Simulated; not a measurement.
**Structure optimisation: copper, dhcp**

Theory: DFT, BLYP, plane waves (420 eV) with PAW, scalar-relativistic. The PAW files were generated under PBE, with cores re-solved for the functional.

k-point mesh 14×14×4, Fermi-Dirac smearing 0.1 eV, no spin polarisation. Cell and atoms relax.

Starting structure:

```
Cu
1.0
     2.55616    0.00000    0.00000
    -1.27808    2.21370    0.00000
     0.00000    0.00000    8.34842
Cu
4
Direct
  0.00000 0.00000 0.00000
  0.00000 0.00000 0.50000
  0.33333 0.66667 0.25000
  0.66667 0.33333 0.75000
```

Problem. What cell does the relaxation end in?

Solution. P6_3/mmc with a = 2.620 Å, c = 8.550 Å (c/a = 3.263); 12.71 Å³ per atom against 11.81 at the start (7.6 %).

Problem. How much energy does the relaxation gain?

Solution. 26.2 meV per atom.

Time and hardware: the BLYP relaxation behind this (4 atoms in its input) took 25 s of wall time on 2 threads of Arm Neoverse V2. The host was shared, and the program was a development build.
